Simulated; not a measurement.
Cu Kα1 powder pattern (kinematic, no thermal factors).
2θ (°) (relative intensity): 22.62 (4), 24.31 (20), 33.44 (71), 39.71 (100), 47.11 (18), 52.86 (15), 55.36 (33), 68.10 (13), 70.26 (15), 72.07 (14), 77.34 (4), 82.81 (3), 83.86 (19), 85.58 (9)

The pattern is computed from a structure relaxed with DFT PBE, scalar-relativistic, plane waves, PAW. No spin polarisation. Its elements are Al, Cl, F.

Q: Give the structure.

A: AlCl₂F.
Space group P-3m1 (No. 164). a = 4.536 Å, b = 4.536 Å, c = 3.659 Å, α = 90.00°, β = 90.00°, γ = 120.00°
```csv
atom,site,symmetry,x,y,z
Al,1a,-3m.,0.0000,0.0000,0.0000
Cl,2d,3m.,0.3333,0.6667,0.1615
F,1b,-3m.,0.0000,0.0000,0.5000
```

A pattern alone doesn't exclude other cells with like lines; this is the one computed.

Another cell of AlCl2F relaxed alike, in P4/mmm, lies 0.41 eV/atom lower, so this cell isn't the stable form at this level.

The structure comes from a generated guess; another structure or a mixture of phases may lie lower.

Wall-clock times with 4 atoms in the input, where recorded: PBE cell relaxation (2 runs), 2.1 to 4.7 s each; PBE single point, 24 s. They ran on one thread of AMD EPYC 9R45 (Zen 5). Each time covers all that its run computed. The hosts were shared, and the program was a development build.
